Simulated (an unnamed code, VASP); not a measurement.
# C (C(110)) in two plane-wave programs

One calculation is typed for both programs; each brings its own data sets and cutoff. How far apart do they land? The structure shown is the end of the VASP relaxation below.

Program: the unnamed code. Level of theory: plane waves, with VASP 6.6.1 beside it; single point at PBEsol and band structure at PBEsol. Results are calculated unless marked as measured.

### Step 1. The starting structure

The cell holds 18 atoms: 18 C. Cell: a = 2.515 Å, b = 3.557 Å, c = 26.060 Å, α = 90.0°, β = 90.0°, γ = 90.0°. It derives from C. As first built, before any earlier steps moved the atoms (in the runner's words): 9 layers, cut at this functional's lattice. Vacuum lies along c.

### Step 2. VASP: relaxation, PBEsol

This run makes the geometry at which the two programs are then compared.

Lines of VASP's logs that name or quote its potential files are left out.

File INCAR:

```
SYSTEM = C
PREC = Normal
ENCUT = 440
EDIFF = 1E-05
NELM = 120
ISMEAR = 0
SIGMA = 0.03
LREAL = Auto
ALGO = Fast
GGA = PS
NBANDS = 54
LORBIT = 11
LWAVE = .FALSE.
LCHARG = .FALSE.
KPAR = 4
LASPH = .TRUE.
IBRION = 2
NSW = 60
ISIF = 2
EDIFFG = -0.03
POTIM = 0.4
MAXMIX = 40
IDIPOL = 3
LDIPOL = .TRUE.
DIPOL = 0.5 0.5 0.5
```

File POSCAR:

```
C
1.0
    2.5149201836      0.0000000000      0.0000000000
    0.0000000000      3.5566342320      0.0000000000
    0.0000000000      0.0000000000     26.0596807346
C
18
Direct
    0.7500000000      0.3750000000      0.6930123600
    0.2500000000      0.6250000000      0.6930123600
    0.2500000000      0.8750000000      0.6447592700
    0.7500000000      0.1250000000      0.6447592700
    0.7500000000      0.3750000000      0.5965061800
    0.2500000000      0.6250000000      0.5965061800
    0.2500000000      0.8750000000      0.5482530900
    0.7500000000      0.1250000000      0.5482530900
    0.7500000000      0.3750000000      0.5000000000
    0.2500000000      0.6250000000      0.5000000000
    0.2500000000      0.8750000000      0.4517469100
    0.7500000000      0.1250000000      0.4517469100
    0.7500000000      0.3750000000      0.4034938200
    0.2500000000      0.6250000000      0.4034938200
    0.2500000000      0.8750000000      0.3552407300
    0.7500000000      0.1250000000      0.3552407300
    0.7500000000      0.3750000000      0.3069876400
    0.2500000000      0.6250000000      0.3069876400
```

File KPOINTS:

```
Automatic mesh
0
Gamma
9 7 1
0 0 0
```

Potentials, in the order of the species: C (PBE family, release 64).

On the command line:

```bash
$ mpirun -np 4 vasp_std
```

Numbers of over 12 decimals in the logs are rounded to 6 here.

The log of the run:

```text
[banner, memory and clock lines left out]
running    4 mpi-ranks, on    1 nodes
 distrk:  each k-point on    1 cores,    4 groups
 distr:  one band on    1 cores,    1 groups

 POSCAR found type information on POSCAR C
 POSCAR found :  1 types and      18 ions
|                                                                             |
|               ----> ADVICE to this user running VASP <----                  |
|                                                                             |
|     You enforced a specific xc type in the INCAR file but a different       |
|     [... a line on the potential file left out ...]
|     I HOPE YOU KNOW WHAT YOU ARE DOING!                                     |
|                                                                             |

 LDA part: xc-table for (Slater+PW92), standard interpolation
 POSCAR, INCAR and KPOINTS ok, starting setup
 FFT: planning ... GRIDC
 FFT: planning ... GRID_SOFT
 FFT: planning ... GRID
 WAVECAR not read
 entering main loop
       N       E                     dE             d eps       ncg     rms          rms(c)
DAV:   1     0.386010541794E+03    0.38601E+03   -0.31838E+04  2192   0.104E+03
DAV:   2    -0.131639869634E+03   -0.51765E+03   -0.49676E+03  2904   0.270E+02
DAV:   3    -0.170058113220E+03   -0.38418E+02   -0.37905E+02  2672   0.732E+01
DAV:   4    -0.171068836605E+03   -0.10107E+01   -0.10074E+01  3200   0.128E+01
DAV:   5    -0.171096132179E+03   -0.27296E-01   -0.27265E-01  3064   0.194E+00    0.165E+01
RMM:   6    -0.166734413407E+03    0.43617E+01   -0.29123E+00  2160   0.613E+00    0.961E+00
RMM:   7    -0.165327822063E+03    0.14066E+01   -0.49500E+00  2171   0.821E+00    0.187E+00
RMM:   8    -0.165327555409E+03    0.26665E-03   -0.32722E-01  2202   0.255E+00    0.344E-01
RMM:   9    -0.165330940823E+03   -0.33854E-02   -0.64477E-02  2296   0.951E-01    0.221E-01
RMM:  10    -0.165331243225E+03   -0.30240E-03   -0.87151E-03  2217   0.391E-01    0.606E-02
RMM:  11    -0.165332306791E+03   -0.10636E-02   -0.33061E-03  2525   0.197E-01    0.266E-02
RMM:  12    -0.165332826129E+03   -0.51934E-03   -0.55484E-04  2421   0.858E-02    0.208E-02
RMM:  13    -0.165333057864E+03   -0.23174E-03   -0.10084E-04  1977   0.348E-02    0.988E-03
RMM:  14    -0.165333251107E+03   -0.19324E-03   -0.64267E-05  1626   0.231E-02    0.583E-03
RMM:  15    -0.165333247716E+03    0.33907E-05   -0.30862E-05  1525   0.145E-02
   1 F= -.16533325E+03 E0= -.16533325E+03  d E =-.165333E+03
[... from here on, the cycles between the ionic steps are left out ...]
   2 F= -.16599236E+03 E0= -.16599103E+03  d E =-.659113E+00
   8 F= -.16701709E+03 E0= -.16701709E+03  d E =-.216612E-01
   9 F= -.16701744E+03 E0= -.16701744E+03  d E =-.220076E-01
  10 F= -.16702147E+03 E0= -.16702146E+03  d E =-.402503E-02
  11 F= -.16702438E+03 E0= -.16702438E+03  d E =-.693851E-02
  12 F= -.16703137E+03 E0= -.16703137E+03  d E =-.699106E-02
  13 F= -.16704010E+03 E0= -.16704009E+03  d E =-.157191E-01
  14 F= -.16704418E+03 E0= -.16704418E+03  d E =-.408668E-02
  15 F= -.16704574E+03 E0= -.16704574E+03  d E =-.564665E-02
  16 F= -.16704737E+03 E0= -.16704737E+03  d E =-.162963E-02
  17 F= -.16704787E+03 E0= -.16704787E+03  d E =-.212503E-02
 curvature:  -0.87 expect dE=-0.119E-02 dE for cont linesearch -0.327E-05
 trial: gam= 0.14193 g(F)=  0.137E-02 g(S)=  0.000E+00 ort = 0.265E-03 (trialstep = 0.391E+00)
 search vector abs. value=  0.182E-02
 bond charge predicted
       N       E                     dE             d eps       ncg     rms          rms(c)
DAV:   1    -0.167048160385E+03   -0.29299E-03   -0.22532E-02  2418   0.688E-01    0.262E-02
RMM:   2    -0.167048175649E+03   -0.15264E-04   -0.37722E-04  2204   0.890E-02    0.190E-02
RMM:   3    -0.167048187887E+03   -0.12238E-04   -0.59141E-05  1934   0.339E-02    0.869E-03
RMM:   4    -0.167048189508E+03   -0.16212E-05   -0.14114E-05  1476   0.151E-02
  18 F= -.16704819E+03 E0= -.16704819E+03  d E =-.319884E-03
 trial-energy change:   -0.000320  1 .order   -0.000316   -0.000548   -0.000084
 step:   0.4610(harm=  0.4610)  dis= 0.00112  next Energy=  -167.048193 (dE=-0.324E-03)
 reached required accuracy - stopping structural energy minimisation
```

OUTCAR, selected parts (step 2):

```text
ion  position               nearest neighbor table
   1  0.750  0.375  0.693-   2 1.54   2 1.54   4 1.54
   2  0.250  0.625  0.693-   1 1.54   1 1.54   3 1.54
   3  0.250  0.875  0.645-   4 1.54   4 1.54   2 1.54   6 1.54
   4  0.750  0.125  0.645-   3 1.54   3 1.54   1 1.54   5 1.54
   5  0.750  0.375  0.597-   6 1.54   6 1.54   8 1.54   4 1.54
   6  0.250  0.625  0.597-   5 1.54   5 1.54   7 1.54   3 1.54
   7  0.250  0.875  0.548-   8 1.54   8 1.54   6 1.54  10 1.54
   8  0.750  0.125  0.548-   7 1.54   7 1.54   5 1.54   9 1.54
   9  0.750  0.375  0.500-  10 1.54  10 1.54  12 1.54   8 1.54
  10  0.250  0.625  0.500-   9 1.54   9 1.54  11 1.54   7 1.54
  11  0.250  0.875  0.452-  12 1.54  12 1.54  14 1.54  10 1.54
  12  0.750  0.125  0.452-  11 1.54  11 1.54  13 1.54   9 1.54
  13  0.750  0.375  0.403-  14 1.54  14 1.54  12 1.54  16 1.54
  14  0.250  0.625  0.403-  13 1.54  13 1.54  11 1.54  15 1.54
  15  0.250  0.875  0.355-  16 1.54  16 1.54  18 1.54  14 1.54
  16  0.750  0.125  0.355-  15 1.54  15 1.54  17 1.54  13 1.54
  17  0.750  0.375  0.307-  18 1.54  18 1.54  16 1.54
  18  0.250  0.625  0.307-  17 1.54  17 1.54  15 1.54

  LATTYP: Found a simple orthorhombic cell.
 ALAT       =     2.5149201836
 B/A-ratio  =     1.4142135624
 C/A-ratio  =    10.3620309322

 Subroutine GETGRP returns: Found  8 space group operations
 (whereof  4 operations were pure point group operations)

The static configuration has the point symmetry C_2h.
 The point group associated with its full space group is D_2h.

 Found     20 irreducible k-points:

   k-points           NKPTS =     20   k-points in BZ     NKDIM =     20   number of bands    NBANDS=     54

   dimension x,y,z NGX =    14 NGY =   18 NGZ =  140
   dimension x,y,z NGXF=    28 NGYF=   36 NGZF=  280

   ENCUT  =  440.0 eV  32.34 Ry    5.69 a.u.   4.30  6.08 44.57*2*pi/ulx,y,z

   NELECT =      72.0000    total number of electrons

 k-points in reciprocal lattice and weights: Automatic mesh
   0.00000000  0.00000000  0.00000000       0.016
   0.11111111  0.00000000  0.00000000       0.032
   0.22222222  0.00000000  0.00000000       0.032
   0.33333333  0.00000000  0.00000000       0.032
   0.44444444  0.00000000  0.00000000       0.032
   0.00000000  0.14285714  0.00000000       0.032
   0.11111111  0.14285714  0.00000000       0.063
   0.22222222  0.14285714  0.00000000       0.063
   0.33333333  0.14285714  0.00000000       0.063
[...]
0.33333333  0.42857143  0.00000000       0.063
   0.44444444  0.42857143  0.00000000       0.063

 dipolmoment           0.000000      0.000000     -0.000000 electrons x Angstroem

 average (electrostatic) potential at core
       1 -53.7176       2 -53.7176       3 -54.3595       4 -54.3595       5 -54.4958
       6 -54.4958       7 -54.6226       8 -54.6226       9 -54.6064      10 -54.6064
      11 -54.6226      12 -54.6226      13 -54.4958      14 -54.4958      15 -54.3595
      16 -54.3595      17 -53.7176      18 -53.7176

 E-fermi :   1.4957

 k-point     1 :       0.0000    0.0000    0.0000
  band No.  band energies     occupation
    ...
     32      -0.6718      2.00000
     33      -0.1732      2.00000
     34       0.3686      2.00000
     35       0.9115      2.00000
     36       1.3367      2.00000
     37       3.9564      0.00000
     38       4.4136      0.00000
     39       5.4339      0.00000
     40       5.9670      0.00000
     41       6.1824      0.00000
    ...

 k-point     2 :       0.1111    0.0000    0.0000
  band No.  band energies     occupation
    ...
     32      -1.1974      2.00000
     33      -0.7388      2.00000
     34      -0.6851      2.00000
     35       0.5368      2.00000
     36       0.6632      2.00000
     37       4.1742      0.00000
     38       4.5232      0.00000
     39       6.1991      0.00000
     40       6.2625      0.00000
     41       6.5225      0.00000
    ...

 k-point     3 :       0.2222    0.0000    0.0000
  band No.  band energies     occupation
    ...
     32      -2.7963      2.00000
     33      -2.5018      2.00000
     34      -1.0097      2.00000
     35      -0.3520      2.00000
     36      -0.2722      2.00000
     37       3.9989      0.00000
     38       4.2179      0.00000
     39       5.4469      0.00000
     40       5.7926      0.00000
     41       6.4882      0.00000
    ...

  Total       -4.5980931     15.8805290     -1.2313651      0.0000000      0.0000000      0.0000000
  in kB      -31.6050037    109.1548520     -8.4637910      0.0000000      0.0000000      0.0000000
  external PRESSURE =      23.0286858 kB  Pullay stress =       0.0000000 kB

  energy-cutoff  :      440.00
  volume of cell :      233.09
      direct lattice vectors                 reciprocal lattice vectors
     2.514920184  0.000000000  0.000000000     0.397626933  0.000000000  0.000000000
     0.000000000  3.556634232  0.000000000     0.000000000  0.281164701  0.000000000
     0.000000000  0.000000000 26.059680735     0.000000000  0.000000000  0.038373456

 POSITION                                       TOTAL-FORCE (eV/Angst)
 -----------------------------------------------------------------------------------
      1.88619      1.43864     17.89124        -0.000000      0.007995      0.006675
      0.62873      2.11800     17.89124         0.000000     -0.007995      0.006675
      0.62873      3.14736     16.83395         0.000000      0.000061     -0.018502
      1.88619      0.40928     16.83395         0.000000     -0.000061     -0.018502
      1.88619      1.33658     15.54530        -0.000000      0.004881     -0.022181
      0.62873      2.22005     15.54530        -0.000000     -0.004881     -0.022181
      0.62873      3.11330     14.29001         0.000000      0.002658      0.012439
      1.88619      0.44333     14.29001         0.000000     -0.002658      0.012439
      1.88619      1.33463     13.02984         0.000000     -0.010036      0.000000
      0.62873      2.22201     13.02984        -0.000000      0.010036      0.000000
      0.62873      3.11330     11.76967         0.000000      0.002658     -0.012439
      1.88619      0.44333     11.76967        -0.000000     -0.002658     -0.012439
      1.88619      1.33658     10.51438        -0.000000      0.004881      0.022181
      0.62873      2.22005     10.51438        -0.000000     -0.004881      0.022181
      0.62873      3.14736      9.22573         0.000000      0.000061      0.018502
      1.88619      0.40928      9.22573        -0.000000     -0.000061      0.018502
      1.88619      1.43864      8.16844         0.000000      0.007995     -0.006675
      0.62873      2.11800      8.16844         0.000000     -0.007995     -0.006675
 -----------------------------------------------------------------------------------
    total drift:                                0.000000     -0.000000     -0.000000

  FREE ENERGIE OF THE ION-ELECTRON SYSTEM (eV)
  ---------------------------------------------------
  free  energy   TOTEN  =      -167.0481895081 eV

  energy  without entropy=     -167.0481842187  energy(sigma->0) =     -167.04818686

 reached required accuracy - stopping structural energy minimisation

 vacuum level on the upper side and lower side of the slab         6.608         6.608

 total charge
# of ion       s       p       d       tot
------------------------------------------
    1        0.853   1.759   0.000   2.613
    2        0.853   1.759   0.000   2.613
    3        0.840   1.770   0.000   2.610
    4        0.840   1.770   0.000   2.610
    5        0.830   1.733   0.000   2.563
    6        0.830   1.733   0.000   2.563
    7        0.828   1.747   0.000   2.575
    8        0.828   1.747   0.000   2.575
    9        0.828   1.749   0.000   2.577
   10        0.828   1.749   0.000   2.577
   11        0.828   1.747   0.000   2.575
   12        0.828   1.747   0.000   2.575
   13        0.830   1.733   0.000   2.563
   14        0.830   1.733   0.000   2.563
   15        0.840   1.770   0.000   2.610
   16        0.840   1.770   0.000   2.610
   17        0.853   1.759   0.000   2.613
   18        0.853   1.759   0.000   2.613
--------------------------------------------------
tot         15.060  31.538   0.000  46.597

[... 3 further parts left out ...]
```

(Part 1 of 3 ends here.)

[Lines on the potential files, build, host, timing and source positions are cut from VASP's logs without a mark.]

[Logs are printed without paths, hosts, clocks, repeated set-up lines and the standing remarks that a program may print on its own settings, such as how far it seeks lower states.]

[Hosts, paths, dates, database ids (printed as entryN), source tags and the programs' standing remarks are cut or masked in the printed files.]
